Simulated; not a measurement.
An input:

```yaml
crystal:
  lattice:
    - [3.326395269, 0.0, 0.0]
    - [-1.6631976345, 2.880742806, 0.0]
    - [0.0, 0.0, 10.997860659]
  atoms:
    - { symbol: Sn, position: [1.0, 1.0, 0.0] }
    - { symbol: Sn, position: [1.0, 1.0, 0.5] }
    - { symbol: Sn, position: [0.3333333333, 0.6666666667, 0.25] }
    - { symbol: Sn, position: [0.6666666667, 0.3333333333, 0.75] }
hamiltonian:
  xc: pbesol
  pseudopotentials:
    kind: paw
    paw:
      Sn: "pseudopotentials/Sn.paw"
basis:
  ecutwfc: 420
  fft_grid_basis: typed
kpoints:
  mp_grid: { grid: [14, 14, 4], shift: [0, 0, 0] }
magnetization:
  spin_polarized: false
scf:
  occupations: { method: fermi_dirac, width: 0.1 }
```

Output

```
Warning: the record states the generating functional pbe (its physics header spells it `PBE`), which answers neither for hamiltonian.xc's functional nor for the pbesol family's — results may be inconsistent (PPs are generated against a specific XC)
Engine: dft, x86_64-unknown-linux-gnu
Pseudopotentials: kind: paw
Pseudopotential: Sn, paw, valence charge 14, recommended cutoff 420 eV (normal) 
Functional definition: PBEsol
  exchange = pbesol_x
  correlation = pbesol_c
Crystal: 4 atoms, lattice volume = 105.387 Å³
Basis set: ecut = 420 eV, 2089 PW (Γ)
Bands: 32, of which v1, the nominal top of the filled ones, is band 28 counted from 1 (27 counted from 0)
Symmetry: 24 space group operations
Space group: P63/mmc (ITA 194), of the structure as read, at distance tolerance 4.7e-5 Å
k-points: 72 of 784
Non-local potential: Sn, projectors of the file, l = 0: 2, l = 1: 2, l = 2: 2, l = 3: 2
PAW form: soft (Blöchl's): semilocal exchange-correlation on the pseudo side does not see the compensation charge
PAW frozen core: Sn, regenerated for the run's functional, and the local potential with it (the file was generated under x = pbe(κ = 0.804, μ = 0.2195149727645171), c = pbe(β = 0.06672455060314922))
PAW one-centre angular grid: Sn, 590 points (default); XC on 64 Gauss nodes
Initial density: superposition of atomic densities (neutral atoms: chi_scale 0, normalization atom), corrected by the library's trained network
Initial wavefunctions: pseudopotential atomic-orbital guess
Functional: x = pbesol(κ = 0.804, μ = 0.12345679012345678), c = pbesol(β = 0.046)
SCF iter   1: F=—  HF=-23799.067103 eV  |F-HF|=—  |Δ(HF+E_count)|=         —  Δρ=2.47e-3  dr2=3.88e-3  ethr=1.77e-3  ⟨swp⟩=7.3  Hψ=21188  notcnv=0  defer=3
automatic band count: the SCF goes on with 36 bands, as 32 were too few: the levels above may hold too much charge
SCF iter   2: F=—  HF=-23799.061873 eV  |F-HF|=—  |Δ(HF+E_count)|=   5.23e-3  Δρ=1.68e-3  dr2=1.85e-3  ethr=6.94e-6  ⟨swp⟩=2.6  Hψ=5141  notcnv=0  defer=4
SCF iter   3: F=—  HF=-23799.061688 eV  |F-HF|=—  |Δ(HF+E_count)|=   1.85e-4  Δρ=1.13e-3  dr2=7.56e-4  ethr=3.31e-6  ⟨swp⟩=2.0  Hψ=4536  notcnv=0  defer=4
SCF iter   4: F=—  HF=-23799.061202 eV  |F-HF|=—  |Δ(HF+E_count)|=   4.86e-4  Δρ=5.04e-4  dr2=1.53e-4  ethr=1.35e-6  ⟨swp⟩=2.0  Hψ=3959  notcnv=0  defer=4
SCF iter   5: F=—  HF=-23799.061126 eV  |F-HF|=—  |Δ(HF+E_count)|=   7.57e-5  Δρ=2.20e-4  dr2=2.95e-5  ethr=2.73e-7  ⟨swp⟩=2.9  Hψ=4592  notcnv=0  defer=4
SCF iter   6: F=—  HF=-23799.061109 eV  |F-HF|=—  |Δ(HF+E_count)|=   1.72e-5  Δρ=6.29e-5  dr2=2.68e-6  ethr=5.27e-8  ⟨swp⟩=2.0  Hψ=4031  notcnv=0  defer=4
SCF iter   7: F=—  HF=-23799.061107 eV  |F-HF|=—  |Δ(HF+E_count)|=   1.64e-6  Δρ=2.15e-5  dr2=2.94e-7  ethr=4.78e-9  ⟨swp⟩=2.0  Hψ=4472  notcnv=0  defer=4
SCF iter   8: F=-23799.061107 eV  HF=-23799.061107 eV  |F-HF|=1.91e-9  |Δ(HF+E_count)|=   1.99e-7  Δρ=1.32e-6  dr2=1.54e-9  ethr=1.79e-10  ⟨swp⟩=3.0  Hψ=6307  notcnv=0
SCF 1 converged in 8 iterations: F = -23799.061107 eV  dr2 = 1.54e-9
SCF converged after 8 iterations
Free energy (F): -23799.061107 eV
Harris-Foulkes:  -23799.061107 eV  (|F-HF|=1.91e-9)
Internal energy: -23798.988601 eV  (E = F + TS)
E sigma→0 (E₀):  -23799.024854 eV
Entropy (-TS):   -0.072506 eV (-18.127 meV/atom)
Fermi energy:    11.200866 eV
--- Per-component energies (eV) ---
  E_band       = -303.677850
  E_kinetic    = 747.093417
  E_local      = -3214.101677  (includes V_loc(G=0)·N_el)
  E_nonlocal   = -123.610071
  E_hartree    = 2042.383674
  E_xc         = -1519.812965
  E_vxc        = -390.594003  (∫ρ·V_xc dr)
  E_paw        = -16253.281134  (= ΣΔE_a)
  E_vpaw       = -1407.229335  (= ΣTr[D̂ρ^β])
  E_aug_tail   = -0.000002  (compensation charges beyond the density's cutoff)
  E_ewald      = -5478.799202
  E_core_change = 1.139359  (= ΣΔE_core)
  E_smearing   = -0.072506  (= −TS)
  E_closure    = -0.000000  (closes the sum)
  Σ components = -23799.061107   (vs F -23799.061107, Δ=0.00e0)
```

Time and hardware: the run behind this (4 atoms in its input) needed 6.8 s on 2 threads (processor not recorded). The program was a development build.
